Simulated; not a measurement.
Input

```yaml
crystal:
  lattice:
    - [0.0, 2.812571517, 2.812571517]
    - [2.812571517, 0.0, 2.812571517]
    - [2.812571517, 2.812571517, 0.0]
  atoms:
    - { symbol: Cr, position: [0.125, 0.125, 0.125], spin: 2.902 }
    - { symbol: Cr, position: [0.875, 0.875, 0.875], spin: -2.902 }
hamiltonian:
  xc: revpbe
  pseudopotentials:
    kind: paw
    paw:
      Cr: "pseudopotentials/Cr.paw"
basis:
  ecutwfc: 420
  fft_grid_basis: typed
kpoints:
  mp_grid: { grid: [11, 11, 11], shift: [0, 0, 0] }
magnetization:
  spin_polarized: true
scf:
  occupations: { method: fermi_dirac, width: 0.05 }
  lower_state_search: "off"
output:
  stress: true
```

Terminal output

```
Engine: dft, x86_64-unknown-linux-gnu
Pseudopotentials: kind: paw
Pseudopotential: Cr, paw, valence charge 14, recommended cutoff 420 eV (normal) 
Functional definition: revPBE
  parameter kappa = 1.245
  parameter beta = 0.06672455060314922
  exchange = pbe_x(kappa = kappa, mu = beta*pi^2/3)
  correlation = pbe_c(beta = beta)
Crystal: 2 atoms, lattice volume = 44.498 Å³
Basis set: ecut = 420 eV, 893 PW (Γ)
Bands: 21, of which v1, the nominal top of the filled ones, is band 14 counted from 1 (13 counted from 0)
Symmetry: 24 space group operations
Space group: F-43m (ITA 216), of the structure as read, at distance tolerance 3.5e-5 Å
Magnetic group: BNS 227.130 (UNI 1632), of the structure as read, at distance tolerance 3.5e-5 Å
k-points: 56 of 1331 (time reversal used)
Non-local potential: Cr, projectors of the file, l = 0: 3, l = 1: 2, l = 2: 3, l = 3: 1
PAW form: soft (Blöchl's): semilocal exchange-correlation on the pseudo side does not see the compensation charge
PAW frozen core: Cr, regenerated for the run's functional, and the local potential with it (the file was generated under x = pbe(κ = 0.804, μ = 0.2195149727645171), c = pbe(β = 0.06672455060314922))
PAW one-centre angular grid: Cr, 590 points (default); XC on 64 Gauss nodes
Initial density: superposition of atomic densities (chi_scale 0.1, normalization cell)
Starting moments: Σ|m| = 5.804 μB on 2 of 2 sites
Starting magnetic order: antiferromagnet; an inversion exchanges its spin sublattices: spin-degenerate at every k-point
Initial wavefunctions: pseudopotential atomic-orbital guess
Functional: x = revpbe(κ = 1.245, μ = 0.2195149727645171), c = pbe(β = 0.06672455060314922)
SCF iter   1: F=—  HF=-6758.829568 eV  |F-HF|=—  |Δ(HF+E_count)|=         —  Δρ=4.96e-2 (↑4.96e-2 ↓4.96e-2)  dr2=4.07e0  dr2_m=8.02e-3  M=-0.000 μB ∫|m|=5.054 μB  β_m=0.30  ethr=3.10e-3  ⟨swp⟩=3.1  Hψ=8811  notcnv=0
spin=Collinear: Kerker preconditioning applied to the charge; magnetization (m = ρ↑ − ρ↓) channel mixes plain (no charge-response kernel on spin).
SCF iter   2: F=—  HF=-6758.128786 eV  |F-HF|=—  |Δ(HF+E_count)|=   7.01e-1  Δρ=2.67e-2 (↑2.67e-2 ↓2.67e-2)  dr2=4.73e-1  dr2_m=1.73e-1  M=-0.000 μB ∫|m|=5.613 μB  β_m=0.30  ethr=3.10e-3  ⟨swp⟩=3.0  Hψ=5158  notcnv=0  defer=170
Mixer restart at iter 2: flushing history
spin-set hold released at iteration 2 (the charge has settled, or the pull on large starting moments outlasts its swing): the magnetisation degrees of freedom join the quasi-Newton model from the next iteration; the mixer history was flushed
SCF iter   3: F=—  HF=-6758.111835 eV  |F-HF|=—  |Δ(HF+E_count)|=   1.70e-2  Δρ=2.58e-2 (↑2.58e-2 ↓2.58e-2)  dr2=1.03e-1  dr2_m=2.37e-1  M=0.000 μB ∫|m|=5.873 μB  β_m=0.65  ethr=1.69e-3  ⟨swp⟩=2.0  Hψ=3110  notcnv=0  defer=170
SCF iter   4: F=—  HF=-6758.196629 eV  |F-HF|=—  |Δ(HF+E_count)|=   8.48e-2  Δρ=1.90e-2 (↑1.90e-2 ↓1.89e-2)  dr2=1.11e-2  dr2_m=1.41e-1  M=0.000 μB ∫|m|=6.244 μB  β_m=0.82  ethr=3.68e-4  ⟨swp⟩=2.3  Hψ=3732  notcnv=0  defer=170
SCF iter   5: F=—  HF=-6758.276756 eV  |F-HF|=—  |Δ(HF+E_count)|=   8.01e-2  Δρ=1.37e-2 (↑1.30e-2 ↓1.37e-2)  dr2=4.32e-2  dr2_m=5.73e-2  M=-0.000 μB ∫|m|=6.589 μB  β_m=0.77  ethr=3.97e-5  ⟨swp⟩=2.2  Hψ=4475  notcnv=0  defer=170
SCF iter   6: F=—  HF=-6758.272732 eV  |F-HF|=—  |Δ(HF+E_count)|=   4.02e-3  Δρ=3.08e-3 (↑3.08e-3 ↓8.08e-4)  dr2=3.92e-3  dr2_m=1.18e-3  M=0.001 μB ∫|m|=6.682 μB  β_m=0.74  ethr=3.97e-5  ⟨swp⟩=2.0  Hψ=4760  notcnv=0  defer=172
SCF iter   7: F=—  HF=-6758.272939 eV  |F-HF|=—  |Δ(HF+E_count)|=   2.07e-4  Δρ=2.58e-3 (↑2.58e-3 ↓2.01e-3)  dr2=9.66e-3  dr2_m=2.78e-4  M=-0.001 μB ∫|m|=6.694 μB  β_m=0.51  ethr=1.40e-5  ⟨swp⟩=2.0  Hψ=4180  notcnv=0  defer=172
SCF iter   8: F=—  HF=-6758.272334 eV  |F-HF|=—  |Δ(HF+E_count)|=   6.05e-4  Δρ=1.12e-3 (↑1.12e-3 ↓9.75e-4)  dr2=2.01e-3  dr2_m=5.61e-5  M=-0.001 μB ∫|m|=6.694 μB  β_m=0.75  ethr=1.40e-5  ⟨swp⟩=1.0  Hψ=2278  notcnv=0  defer=172
SCF iter   9: F=—  HF=-6758.272202 eV  |F-HF|=—  |Δ(HF+E_count)|=   1.32e-4  Δρ=2.24e-4 (↑2.24e-4 ↓2.20e-4)  dr2=9.29e-5  dr2_m=2.19e-6  M=-0.000 μB ∫|m|=6.696 μB  β_m=0.88  ethr=7.16e-6  ⟨swp⟩=1.0  Hψ=2182  notcnv=0  defer=172
SCF iter  10: F=—  HF=-6758.272196 eV  |F-HF|=—  |Δ(HF+E_count)|=   5.60e-6  Δρ=2.27e-5 (↑1.75e-5 ↓2.27e-5)  dr2=1.02e-6  dr2_m=4.60e-9  M=0.000 μB ∫|m|=6.697 μB  β_m=0.94  ethr=3.32e-7  ⟨swp⟩=1.4  Hψ=2303  notcnv=0  defer=172
iter 11 met the thresholds in force, and the SCF goes on: an eigenvalue changes by 1.39 meV, over its tolerance of 0.50 meV (output.eigenvalues, Limitations)
SCF iter  11: F=-6758.272197 eV  HF=-6758.272197 eV  |F-HF|=7.73e-8  |Δ(HF+E_count)|=   2.99e-7  Δρ=1.03e-5 (↑1.03e-5 ↓4.22e-6)  dr2=9.57e-8  dr2_m=6.19e-9  M=-0.000 μB ∫|m|=6.697 μB  β_m=0.96  ethr=3.57e-10  ⟨swp⟩=2.3  Hψ=7184  notcnv=0
SCF iter  12: F=-6758.272197 eV  HF=-6758.272197 eV  |F-HF|=1.55e-11  |Δ(HF+E_count)|=  9.49e-10  Δρ=1.48e-6 (↑6.36e-7 ↓1.48e-6)  dr2=1.43e-9  dr2_m=2.10e-10  M=0.000 μB ∫|m|=6.697 μB  ethr=3.42e-10  ⟨swp⟩=2.0  Hψ=6461  notcnv=0
SCF 1 converged in 12 iterations: F = -6758.272197 eV  dr2 = 1.43e-9
SCF converged after 12 iterations
an eigenvalue changed by more than its tolerance at an iteration that met the thresholds in force, so the SCF went on 1 time: the last check found none over its tolerance
Magnetization: 0.0000 μB (14.0000 up, 14.0000 down)
Absolute magnetization: 6.6965 μB (∫|ρ↑−ρ↓|)
Spin contamination: 3.0188 ħ² per cell (⟨S²⟩ above its minimum at these occupations)
Per-site moments (μB) at R_I (Å): [(3.005782136783566, 1.0047503332690457), (-3.0057777895003803, 1.0047503332690457)]
Free energy (F): -6758.272197 eV
Harris-Foulkes:  -6758.272197 eV  (|F-HF|=1.55e-11)
Internal energy: -6758.264471 eV  (E = F + TS)
E sigma→0 (E₀):  -6758.268334 eV
Entropy (-TS):   -0.007726 eV (-3.863 meV/atom)
Fermi energy:    8.242428 eV
--- Per-component energies (eV) ---
  E_band       = -561.392919
  E_kinetic    = 685.399714
  E_local      = -3887.560847  (includes V_loc(G=0)·N_el)
  E_nonlocal   = 172.116776
  E_hartree    = 1658.165614
  E_xc         = -274.062313
  E_vxc        = -348.364993  (∫ρ·V_xc dr)
  E_paw        = -2409.506839  (= ΣΔE_a)
  E_vpaw       = -499.315337  (= ΣTr[D̂ρ^β])
  E_aug_tail   = 0.000791  (compensation charges beyond the density's cutoff)
  E_ewald      = -2702.744517
  E_core_change = -0.072849  (= ΣΔE_core)
  E_smearing   = -0.007726  (= −TS)
  E_closure    = -0.000000  (closes the sum)
  Σ components = -6758.272197   (vs F -6758.272197, Δ=0.00e0)
--- Stress (GPa, compression-positive) ---
       -0.961651       0.000000       0.000000
        0.000000      -0.961651      -0.000000
        0.000000      -0.000000      -0.961651
  P = ⅓ Tr σ = -0.9617 GPa (-9.617 kbar)
```

The revPBE equation of state behind this (2 atoms in its input) took 3.7 s of wall time on 2 threads of Intel Xeon 6975P-C (Granite Rapids). The host was shared, so the time is rough. The program was a development build.
